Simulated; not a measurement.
ZrAs, 2 atoms in the cell. It takes space group P6mm (No. 183, hexagonal). The conventional cell has a = 2.949 Å, b = 2.949 Å, c = 5.810 Å, α = 90.00°, β = 90.00°, γ = 120.00°. Around Zr (site symmetry 6mm) lie 1 As at 2.34 Å. As (site symmetry 6mm) is surrounded by 1 Zr at 2.34 Å. The cell was built by a generator and needn't be a form met in nature.

- Program: an electronic-structure code
- Task: phonons
- Functional: PBEsol
- Potentials or basis: built-in PAW
- Cutoff: 420 eV (not typed: the program's choice for these potentials)
- k mesh: 7 × 7 × 4
- Occupations: fermi-dirac, width 0.05 eV
- Spin: no spin polarisation

Potentials or basis: built-in PAW.

Launch:

```sh
$ dft run input.yaml --threads 2 --pin off --max-ram 5632MiB --backend cpu --events-out ev --progress --plain --runs-dir out
```

Hardware: 2 threads of Arm Neoverse V2, on a shared host.

Q: How long does it take, and how much memory?

A: Wall time 7.7 s on 2 threads of Arm Neoverse V2, with other jobs on the host, peak memory 0.46 GiB. Counts: scf iterations 11, plane waves 835, k points 48, bands 18.
